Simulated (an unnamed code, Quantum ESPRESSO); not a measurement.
# honeycomb AlN, layer by layer, part 2 of 7

Aim: screening, gap and ionisation potential of honeycomb AlN against the number of layers.

Quantum ESPRESSO 7.5; plane-wave DFT, PBE, PseudoDojo norm-conserving pseudopotentials; geometry by the unnamed code with PAW datasets.

So far. Step 2 (Geometry from the unnamed code, 1 layer): Little changed from the start: no atom moved by 0.005 Å and no cell edge by 0.1 %.

## 3. SCF with pw.x, 1 layer: no field

The zero-field run is the reference. tefield and dipfield are on already, so that all runs share k-points and boundary.

Level of this step: plane-wave DFT, PBE, PseudoDojo norm-conserving pseudopotentials (Quantum ESPRESSO 7.5).

n1.f0.in reads:

```
&control
  prefix = 'n1.f0'
  outdir = './out'
  pseudo_dir = './pseudo'
  calculation = 'scf'
  tprnfor = .true.
  tefield = .true.
  dipfield = .true.
/
&system
  ibrav = 0
  nat = 2
  ntyp = 2
  ecutwfc = 72
  ecutrho = 288
  occupations = 'smearing'
  smearing = 'fd'
  degauss = 0.004
  edir = 3
  emaxpos = 0.97
  eopreg = 0.04
  eamp = 0.0
  nbnd = 8
/
&electrons
  conv_thr = 1e-09
  mixing_beta = 0.4
  electron_maxstep = 120
  mixing_mode = 'plain'
/
ATOMIC_SPECIES
  N   14.0070  N.dojo-sr-pbe-0.4.1-standard.upf
  Al  26.9815  Al.dojo-sr-pbe-0.4.1-standard.upf
CELL_PARAMETERS angstrom
  3.12706300654304 0.00000000000000 -0.00000000000000
  -1.56353150327152 2.70811600290082 0.00000000000000
  -0.00000000000000 0.00000000000000 17.00000000000000
ATOMIC_POSITIONS crystal
  N   0.666666666667 0.333333333333 0.499999709330
  Al  0.333333333333 0.666666666667 0.500000290670
K_POINTS automatic
  12 12 1 0 0 0
```

On the command line:

```sh
OMP_NUM_THREADS=1 mpirun -n 4 pw.x -nk 4 -in n1.f0.in > n1.f0.out
```

The log of the run:

```text
Program PWSCF v.7.5 starts
[citation notice left out]

     Parallel version (MPI & OpenMP), running on       4 processor cores
     Number of MPI processes:                 4
     Threads/MPI process:                     1

     MPI processes distributed on     1 nodes
[...]
Current dimensions of program PWSCF are:
     Max number of different atomic species (ntypx) = 10
     Max number of k-points (npk) =  40000
     Max angular momentum in pseudopotentials (lmaxx) =  4
     Presently no symmetry can be used with electric field

     K-points division:     npool     =       4
     Subspace diagonalization in iterative solution of the eigenvalue problem:
     a serial algorithm will be used

     G-vector sticks info
     --------------------
     sticks:   dense  smooth     PW     G-vecs:    dense   smooth      PW
     Sum         685     685    211                80045    80045   14227

     Using Slab Decomposition

     bravais-lattice index     =            0
     lattice parameter (alat)  =       5.9093  a.u.
     unit-cell volume          =     971.5148 (a.u.)^3
     number of atoms/cell      =            2
     number of atomic types    =            2
     number of electrons       =         8.00
     number of Kohn-Sham states=            8
     kinetic-energy cutoff     =      72.0000  Ry
     charge density cutoff     =     288.0000  Ry
     scf convergence threshold =      1.0E-09
     mixing beta               =       0.4000
     number of iterations used =            8  plain     mixing
     Exchange-correlation= PBE
                           (   1   4   3   4   0   0   0)

     celldm(1)=   5.909293  celldm(2)=   0.000000  celldm(3)=   0.000000
     celldm(4)=   0.000000  celldm(5)=   0.000000  celldm(6)=   0.000000

     crystal axes: (cart. coord. in units of alat)
               a(1) = (   1.000000   0.000000  -0.000000 )
               a(2) = (  -0.500000   0.866025   0.000000 )
               a(3) = (  -0.000000   0.000000   5.436411 )

     reciprocal axes: (cart. coord. in units 2 pi/alat)
               b(1) = (  1.000000  0.577350  0.000000 )
               b(2) = ( -0.000000  1.154701 -0.000000 )
               b(3) = (  0.000000  0.000000  0.183945 )

     PseudoPot. # 1 for N  read from file:
     ./pseudo/N.dojo-sr-pbe-0.4.1-standard.upf
     Pseudo is Norm-conserving + core correction, Zval =  5.0
     Generated using ONCVPSP code by D. R. Hamann
     Using radial grid of 1058 points,  4 beta functions with:
                l(1) =   0
                l(2) =   0
                l(3) =   1
                l(4) =   1

     PseudoPot. # 2 for Al read from file:
     ./pseudo/Al.dojo-sr-pbe-0.4.1-standard.upf
     Pseudo is Norm-conserving + core correction, Zval =  3.0
     Generated using ONCVPSP code by D. R. Hamann
     Using radial grid of 1876 points,  6 beta functions with:
                l(1) =   0
                l(2) =   0
                l(3) =   1
                l(4) =   1
                l(5) =   2
                l(6) =   2

     atomic species   valence    mass     pseudopotential
     N                 5.00    14.00700     N ( 1.00)
     Al                3.00    26.98150     Al( 1.00)

     No symmetry found

   Cartesian axes

     site n.     atom                  positions (alat units)
         1        N      tau(   1) = (   0.5000000   0.2886751   2.7182040  )
         2        Al     tau(   2) = (  -0.0000000   0.5773503   2.7182071  )

     number of k points=    74  Fermi-Dirac smearing, width (Ry)=  0.0040
                       cart. coord. in units 2pi/alat
        k(    1) = (   0.0000000   0.0000000   0.0000000), wk =   0.0138889
        k(    2) = (   0.0000000   0.0962250   0.0000000), wk =   0.0277778
        k(    3) = (   0.0000000   0.1924501   0.0000000), wk =   0.0277778
        k(    4) = (   0.0000000   0.2886751   0.0000000), wk =   0.0277778
        k(    5) = (   0.0000000   0.3849002   0.0000000), wk =   0.0277778
        k(    6) = (   0.0000000   0.4811252   0.0000000), wk =   0.0277778
        k(    7) = (   0.0000000  -0.5773503   0.0000000), wk =   0.0138889
        k(    8) = (   0.0833333   0.0481125   0.0000000), wk =   0.0277778
        k(    9) = (   0.0833333   0.1443376   0.0000000), wk =   0.0277778
        k(   10) = (   0.0833333   0.2405626   0.0000000), wk =   0.0277778
[...]
k(   74) = (  -0.5000000  -0.8660254   0.0000000), wk =   0.0138889

     Dense  grid:    80045 G-vectors     FFT dimensions: (  32,  32, 180)

     Initial potential from superposition of free atoms

     starting charge       7.9975, renormalised to       8.0000

     negative rho (up, down):  5.048E-05 0.000E+00

     Adding external electric field

     Computed dipole along edir(3) :
        Dipole                0.0000 Ry au,          0.0000 Debye
        Dipole field          0.0000 Ry au,

        Potential amp.       -0.0000 Ry
        Total length         30.8403 bohr

     Starting wfcs are    8 randomized atomic wfcs

     Self-consistent Calculation

     iteration #  1     ecut=    72.00 Ry     beta= 0.40
     Davidson diagonalization with overlap
     ethr =  1.00E-02,  avg # of iterations =  6.8

     negative rho (up, down):  2.451E-05 0.000E+00

     Adding external electric field

     Computed dipole along edir(3) :
        Dipole               -0.0000 Ry au,         -0.0000 Debye
        Dipole field         -0.0000 Ry au,

        Potential amp.        0.0000 Ry
        Total length         30.8403 bohr

     total energy              =     -25.28461855 Ry
     estimated scf accuracy    <       0.98264197 Ry

     iteration #  2     ecut=    72.00 Ry     beta= 0.40
[...]
negative rho (up, down):  1.342E-05 0.000E+00

[...]
Dipole                0.0000 Ry au,          0.0001 Debye
[...]
total energy              =     -25.50764192 Ry
     estimated scf accuracy    <       0.05220965 Ry

     iteration #  3     ecut=    72.00 Ry     beta= 0.40
[...]
negative rho (up, down):  5.672E-06 0.000E+00

[...]
Dipole               -0.0001 Ry au,         -0.0002 Debye
[...]
total energy              =     -25.51052152 Ry
     estimated scf accuracy    <       0.01155701 Ry

     iteration #  4     ecut=    72.00 Ry     beta= 0.40
[...]
Dipole               -0.0000 Ry au,         -0.0000 Debye
[...]
total energy              =     -25.51211267 Ry
     estimated scf accuracy    <       0.00389836 Ry

     iteration #  5     ecut=    72.00 Ry     beta= 0.40
[...]
Dipole                0.0000 Ry au,          0.0000 Debye
[...]
total energy              =     -25.51176028 Ry
     estimated scf accuracy    <       0.00089647 Ry

     iteration #  6     ecut=    72.00 Ry     beta= 0.40
[...]
Dipole                0.0000 Ry au,          0.0001 Debye
[...]
total energy              =     -25.51200244 Ry
     estimated scf accuracy    <       0.00011513 Ry

     iteration #  7     ecut=    72.00 Ry     beta= 0.40
[...]
c_bands:  1 eigenvalues not converged
[...]
Dipole                0.0000 Ry au,          0.0000 Debye
[...]
total energy              =     -25.51202190 Ry
     estimated scf accuracy    <       0.00000386 Ry

     iteration #  8     ecut=    72.00 Ry     beta= 0.40
[...]
Dipole                0.0000 Ry au,          0.0000 Debye
[...]
total energy              =     -25.51202080 Ry
     estimated scf accuracy    <       0.00000440 Ry

     iteration #  9     ecut=    72.00 Ry     beta= 0.40
[...]
Dipole                0.0000 Ry au,          0.0000 Debye
[...]
total energy              =     -25.51202189 Ry
     estimated scf accuracy    <       0.00000009 Ry

     iteration # 10     ecut=    72.00 Ry     beta= 0.40
[...]
Dipole                0.0000 Ry au,          0.0000 Debye
[...]
total energy              =     -25.51202185 Ry
     estimated scf accuracy    <       0.00000012 Ry

     iteration # 11     ecut=    72.00 Ry     beta= 0.40
[...]
Dipole                0.0000 Ry au,          0.0000 Debye
[...]
End of self-consistent calculation

          k = 0.0000 0.0000 0.0000 (  9885 PWs)   bands (ev):

   -17.1815  -5.7771  -4.2277  -4.2277  -0.6095   1.3929   1.8274   2.9544

          k = 0.0000 0.0962 0.0000 (  9929 PWs)   bands (ev):

   -17.1073  -5.6820  -4.6109  -4.2840  -0.3489   1.5021   1.9845   3.1387

          k = 0.0000 0.1925 0.0000 (  9970 PWs)   bands (ev):

   -16.8947  -5.4926  -5.4051  -4.4320   0.2479   1.8034   2.4359   3.5228

          k = 0.0000 0.2887 0.0000 (  9998 PWs)   bands (ev):

   -16.5769  -6.5113  -4.9768  -4.6221   0.9968   2.1680   3.1463   3.8934

          k = 0.0000 0.3849 0.0000 ( 10018 PWs)   bands (ev):

   -16.2179  -7.4406  -4.8001  -4.4649   1.8003   2.2596   4.0202   4.4415

          k = 0.0000 0.4811 0.0000 ( 10034 PWs)   bands (ev):

   -15.9195  -8.1040  -4.9238  -4.0060   1.9770   2.4270   4.4971   5.3264

[...]
the Fermi energy is    -1.7873 ev

!    total energy              =     -25.51202187 Ry
     estimated scf accuracy    <          1.0E-10 Ry
     smearing contrib. (-TS)   =      -0.00000000 Ry
     internal energy E=F+TS    =     -25.51202187 Ry

     The total energy is F=E-TS. E is the sum of the following terms:
     one-electron contribution =    -116.75244638 Ry
     hartree contribution      =      60.47284393 Ry
     xc contribution           =      -8.35625961 Ry
     ewald contribution        =      39.12384020 Ry
     electric field correction =       0.00000000 Ry

     convergence has been achieved in  11 iterations

     Forces acting on atoms (cartesian axes, Ry/au):

     atom    1 type  1   force =     0.00000000    0.00000001    0.00000208
     atom    2 type  2   force =    -0.00000000   -0.00000001   -0.00000208

     Total force =     0.000003     Total SCF correction =     0.000003
     SCF correction compared to forces is large: reduce conv_thr to get better values

[...]
=------------------------------------------------------------------------------=
   JOB DONE.
=------------------------------------------------------------------------------=
```

This step gave:

| Item | Value |
| --- | --- |
| free energy | -347.1087 eV |
| Fermi energy | -1.787 eV |
| dipole along the normal | 0 e·Å |
| valence top, on the run's zero | -3.518 eV |
| conduction bottom, on the run's zero | -0.6095 eV |
| gap by band count | 2.909 eV |

The run needed 11 iterations to bring the estimated error under 1e-09 Ry.

## 4. Electrostatic potential, 1 layer

plot_num = 11 writes the bare and Hartree potential. It leaves out exchange and correlation, which fade slowly, so it flattens close to the surface.

n1.f0.pot.in reads:

```
&inputpp
  prefix = 'n1.f0'
  outdir = './out'
  filplot = 'n1.f0.pot.dat'
  plot_num = 11
/
```

On the command line:

```sh
OMP_NUM_THREADS=1 mpirun -n 4 pp.x -in n1.f0.pot.in > n1.f0.pot.out
```

The log of the run:

```text
[banner, memory and clock lines left out]
Program POST-PROC v.7.5 starts

          URL

     ./out/n1.f0.save/

     IMPORTANT: XC functional enforced from input :
     Exchange-correlation= PBE
                           (   1   4   3   4   0   0   0)
     Any further DFT definition will be discarded
     Please, verify this is what you really want

     Adding external electric field

     Computed dipole along edir(3) :
        Dipole                0.0000 Ry au,          0.0000 Debye
        Dipole field          0.0000 Ry au,

        Potential amp.       -0.0000 Ry
        Total length         30.8403 bohr

     Calling punch_plot, plot_num =  11

     Adding external electric field

     Computed dipole along edir(3) :
        Dipole                0.0000 Ry au,          0.0000 Debye
        Dipole field          0.0000 Ry au,

        Potential amp.       -0.0000 Ry
        Total length         30.8403 bohr

     Writing data to file  n1.f0.pot.dat
     Message from routine chdens:
     namelist plot not found or invalid, exiting
```

Numbers from this step:

* slope of the potential above: 3.51e-5 eV/Å
* upper vacuum line continued to the top atoms, over the valence top: 5.318 eV
* slope of the potential below: -2.98e-5 eV/Å
* lower vacuum line continued to the bottom atoms, over the valence top: 5.318 eV
* vacuum level at the upper face over the valence top of the mesh: 5.319 eV
* vacuum level at the lower face over the valence top of the mesh: 5.319 eV

Electrostatic potential energy of an electron, with the sawtooth; zero at the highest filled level of the SCF mesh. The potential energy, planar mean by z:

| z (Å) | potential energy, planar mean (eV) |
| --- | --- |
| 0.0 | 5.32 |
| 0.5 | 5.32 |
| 1.0 | 5.32 |
| 1.5 | 5.32 |
| 2.0 | 5.32 |
| 2.5 | 5.32 |
| 3.0 | 5.32 |
| 3.5 | 5.32 |
| 4.0 | 5.32 |
| 4.5 | 5.32 |
| 5.0 | 5.32 |
| 5.5 | 5.31 |
| 6.0 | 5.28 |
| 6.5 | 5.14 |
| 7.0 | 4.61 |
| 7.5 | 2.44 |
| 8.0 | -5.89 |
| 8.5 | -17.1 |
| 9.0 | -5.89 |
| 9.5 | 2.44 |
| 10.0 | 4.61 |
| 10.5 | 5.14 |
| 11.0 | 5.28 |
| 11.5 | 5.31 |
| 12.0 | 5.32 |
| 12.5 | 5.32 |
| 13.0 | 5.32 |
| 13.5 | 5.32 |
| 14.0 | 5.32 |
| 14.5 | 5.32 |
| 15.0 | 5.32 |
| 15.5 | 5.32 |
| 16.0 | 5.32 |
| 16.5 | 5.32 |

## 5. Ground state, 1 layer: field 0.1 V/Å

eamp is the field in Hartree atomic units (1 a.u. = 51.42 V/Å). With dipfield on, it is the field in the vacuum beside an isolated sheet. The run starts from the density of the one before.

n1.f1.in, as its differences from the input of step 3:

```diff
@@ -1,3 +1,3 @@
 &control
-  prefix = 'n1.f0'
+  prefix = 'n1.f1'
   outdir = './out'
@@ -21,3 +21,3 @@
   eopreg = 0.04
-  eamp = 0.0
+  eamp = 0.00194469
   nbnd = 8
@@ -29,2 +29,3 @@
   mixing_mode = 'plain'
+  startingpot = 'file'
 /
```

On the command line:

```sh
cp -r out/n1.f0.save out/n1.f1.save
OMP_NUM_THREADS=1 mpirun -n 4 pw.x -nk 4 -in n1.f1.in > n1.f1.out
```

The log of the run:

```text
[banner, memory and clock lines left out]
Program PWSCF v.7.5 starts
[...]
number of electrons       =         8.00
     number of Kohn-Sham states=            8
     kinetic-energy cutoff     =      72.0000  Ry
     charge density cutoff     =     288.0000  Ry
[...]
number of k points=    74  Fermi-Dirac smearing, width (Ry)=  0.0040
[...]
Dense  grid:    80045 G-vectors     FFT dimensions: (  32,  32, 180)
     The initial density is read from file :
[...]
Starting wfcs are    8 randomized atomic wfcs
[...]
estimated scf accuracy    <       0.00038431 Ry
[...]
estimated scf accuracy    <       0.00004865 Ry
[...]
estimated scf accuracy    <       0.00000051 Ry
[...]
estimated scf accuracy    <       0.00000024 Ry
[...]
estimated scf accuracy    <       0.00000003 Ry
[...]
estimated scf accuracy    <          4.6E-09 Ry
[...]
Computed dipole along edir(3) :
        Dipole                0.0241 Ry au,          0.0613 Debye
        Dipole field          0.0003 Ry au,
        E field amplitude [Ha a.u.]:  1.9447E-03
        Potential amp.        0.1007 Ry
        Total length         30.8403 bohr
[...]
the Fermi energy is    -1.8219 ev
!    total energy              =     -25.51206875 Ry
     estimated scf accuracy    <          1.2E-10 Ry
     smearing contrib. (-TS)   =      -0.00000000 Ry
     internal energy E=F+TS    =     -25.51206875 Ry
[...]
one-electron contribution =    -116.75210096 Ry
     hartree contribution      =      60.47251280 Ry
     xc contribution           =      -8.35623449 Ry
     ewald contribution        =      39.12384020 Ry
     electric field correction =      -0.00008629 Ry
     convergence has been achieved in   7 iterations
[...]
Total force =     0.001927     Total SCF correction =     0.000019
[...]
```

Numbers from this step:

| Item | Value |
| --- | --- |
| free energy | -347.1094 eV |
| Fermi energy | -1.822 eV |
| dipole along the normal | 0.01276 e·Å |
| valence top, on the run's zero | -3.504 eV |
| conduction bottom, on the run's zero | -0.6001 eV |
| gap by band count | 2.904 eV |

## 6. Electrostatic potential, 1 layer

n1.f1.pot.in reads:

```
&inputpp
  prefix = 'n1.f1'
  outdir = './out'
  filplot = 'n1.f1.pot.dat'
  plot_num = 11
/
```

On the command line:

```sh
OMP_NUM_THREADS=1 mpirun -n 4 pp.x -in n1.f1.pot.in > n1.f1.pot.out
```

Read from the output:

```
slope of the potential above                                          : 0.1000 eV/Å
upper vacuum line continued to the top atoms, over the valence top    : 5.183 eV
slope of the potential below                                          : 0.09996 eV/Å
lower vacuum line continued to the bottom atoms, over the valence top : 5.455 eV
```

The slope in the vacuum is 0.100 eV/Å for an applied 0.10 V/Å, as it should be.

(Continued in part 3 of 7.)

[Logs are printed without paths, hosts, clocks, repeated set-up lines and the standing remarks that a program may print on its own settings, such as how far it seeks lower states.]

[Hosts, paths, dates, database ids (printed as entryN), source tags and the programs' standing remarks are cut or masked in the printed files.]

[Maps of the electrostatic potential energy from the unnamed code leave out the sawtooth potential of an applied field or a dipole correction, so their vacuum need not be flat; planar profiles and work functions include it.]
